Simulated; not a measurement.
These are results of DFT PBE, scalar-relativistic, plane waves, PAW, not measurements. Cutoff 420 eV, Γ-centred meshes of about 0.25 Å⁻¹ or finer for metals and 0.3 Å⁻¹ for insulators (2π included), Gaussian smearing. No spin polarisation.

Relaxed forms of La2NbO5:

Cell 1.

```
CELL_PARAMETERS angstrom
-1.98937 1.98937 7.99218
1.98937 -1.98937 7.99218
1.98937 1.98937 -7.99218
ATOMIC_POSITIONS crystal
La 0.35046 0.35046 0.00000
La 0.69082 0.69082 0.00000
Nb 0.99411 0.99411 0.00000
O 0.10907 0.10907 0.00000
O 0.46452 0.96452 0.50000
O 0.96452 0.46452 0.50000
O 0.26575 0.76575 0.50000
O 0.76575 0.26575 0.50000
```

Cell 2.

```
CELL_PARAMETERS angstrom
-4.51564 4.51564 3.09731
4.51564 -4.51564 3.09731
4.51564 4.51564 -3.09731
ATOMIC_POSITIONS crystal
La 0.17472 0.38855 0.56327
La 0.38855 0.82528 0.21382
La 0.61145 0.17472 0.78618
La 0.82528 0.61145 0.43673
Nb 0.77435 0.77435 0.00000
Nb 0.22565 0.22565 0.00000
O 0.63372 0.53666 0.71578
O 0.82088 0.91794 0.28422
O 0.91794 0.63372 0.09706
O 0.53666 0.82088 0.90294
O 0.17912 0.08206 0.71578
O 0.36629 0.46334 0.28422
O 0.46334 0.17912 0.09706
O 0.08206 0.36629 0.90294
O 0.75000 0.25000 0.50000
O 0.25000 0.75000 0.50000
```

Task: Order them by Kohn–Sham gap, widest first, and say which is lowest in energy.

Result: Gaps on the mesh: 1.67 eV for cell 2, none for cell 1. Lowest in energy is cell 2; cell 1 lies 55 meV/atom higher. The lowest form also has the widest gap. Counting O atoms around La and Nb (those within 1.25 times the shortest such distance or 1.15 times the sum of covalent radii, 1.27 where that leaves under three; a plus sign parts nearer from farther groups): cell 1 (I4mm, 15.8 Å³/atom) has La 4+4, Nb 1+4; cell 2 (I4/m, 15.8 Å³/atom) has La 8, Nb 4.

Gaps are read on each cell's k mesh and can be smaller between its points; Kohn–Sham gaps at this level usually fall short of measured ones, and a small gap can close altogether. In I4mm an odd number of electrons in the primitive cell allows no gap without spin; a larger cell or a magnetic state could open one. Cells relaxed within their symmetry can be saddle points. Some candidate types were left out of the draw beforehand, so a known form may be missing.

With La³⁺ and O²⁻, charge balance leaves niobium as Nb⁴⁺, d¹, and the two forms differ in what happens to that electron. In the I4/m cell, the coordinates place Nb in chains along c with alternating short and long separations, each atom displaced from its plane of four O towards its nearer neighbour. This suggests Nb–Nb pairs in which two d electrons fill a σ bonding level, probably largely d(z²), which would account for the 1.67 eV gap without magnetism. In the I4mm cell, the Nb atoms are too far apart for direct bonding, and the odd electron remains in a partly filled d band.

Metal–metal bonding is therefore a likely contributor to the preference for I4/m, though the different La and Nb coordination must also matter; the equal volumes give no sign of a packing advantage. The 55 meV/atom separation applies only to the nonmagnetic states: spin polarisation would probably stabilise the unpaired d¹ centres of I4mm more than the paired ones, narrowing the difference.

Timing: of two of the runs behind this (PBE cell relaxation; inputs of 8 to 16 atoms), the shorter needed 5.4 min of wall time and the longer 10 min, on one thread of AMD EPYC 7R43 (Zen 3). Launch command: `dft run input.yaml --threads 1 --pin off --max-ram 2560MiB --backend cpu --events-out ev --progress --plain --runs-dir out`. The hosts were shared with other jobs. The program was a development build.
